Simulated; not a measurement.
Theory: DFT PBE, scalar-relativistic, plane waves, PAW. Settings: cutoff 420 eV, Γ-centred meshes spaced at most about 0.3 Å⁻¹, and about 0.25 Å⁻¹ or finer for metals (2π included), Gaussian smearing. No spin polarisation.

All energies are static (0 K, no zero-point motion).

Two relaxed structures of Sc5Mo:

A.

```cif
data_structure
_symmetry_space_group_name_H-M 'P-6m2'
_symmetry_Int_Tables_number 187
_cell_length_a 3.2074
_cell_length_b 3.2074
_cell_length_c 15.1780
_cell_angle_alpha 90.000
_cell_angle_beta 90.000
_cell_angle_gamma 120.000
_cell_volume 135.22
loop_
_atom_site_label
_atom_site_type_symbol
_atom_site_symmetry_multiplicity
_atom_site_Wyckoff_symbol
_atom_site_fract_x
_atom_site_fract_y
_atom_site_fract_z
_atom_site_occupancy
Sc1 Sc 2 i 0.66667 0.33333 0.85362 1
Sc2 Sc 2 g 0.00000 0.00000 0.67246 1
Sc3 Sc 1 f 0.66667 0.33333 0.50000 1
Mo1 Mo 1 a 0.00000 0.00000 0.00000 1
```

B.

```cif
data_structure
_symmetry_space_group_name_H-M 'P4/mmm'
_symmetry_Int_Tables_number 123
_cell_length_a 3.3491
_cell_length_b 3.3491
_cell_length_c 12.1721
_cell_angle_alpha 90.000
_cell_angle_beta 90.000
_cell_angle_gamma 90.000
_cell_volume 136.53
loop_
_atom_site_label
_atom_site_type_symbol
_atom_site_symmetry_multiplicity
_atom_site_Wyckoff_symbol
_atom_site_fract_x
_atom_site_fract_y
_atom_site_fract_z
_atom_site_occupancy
Sc1 Sc 2 h 0.50000 0.50000 0.32104 1
Sc2 Sc 2 g 0.00000 0.00000 0.12814 1
Sc3 Sc 1 b 0.00000 0.00000 0.50000 1
Mo1 Mo 1 c 0.50000 0.50000 0.00000 1
```

**Question.** Which is lower in energy, and by how much?

**Answer.** B is lower, by 55 meV/atom. A has Sc and Mo ordered on hcp sites, space group P-6m2 (No. 187), 22.5 Å³/atom and no gap on its mesh; B has space group P4/mmm (No. 123), 22.8 Å³/atom and no gap. Counting all near atoms (those within 1.25 times the shortest distance at each site; a plus sign parts nearer from farther groups; a slash parts the counts of unlike sites), A has Sc 12/3+9, Mo 6+6 and B has Sc 12/12+1/4+9, Mo 8+4. Even the lower one lies +0.12 eV/atom against the reference forms of the elements (uncorrected), so neither is stable at this level. Both come from invented guesses. The lowest form computed isn't among them: it has space group P4/nmm (No. 129), 22.9 Å³/atom and lies 77 meV/atom below the best shown.

Cells relaxed within their symmetry can be saddle points. Some structure types and database cells were kept out of the candidates from the start, so a known form may be missing.
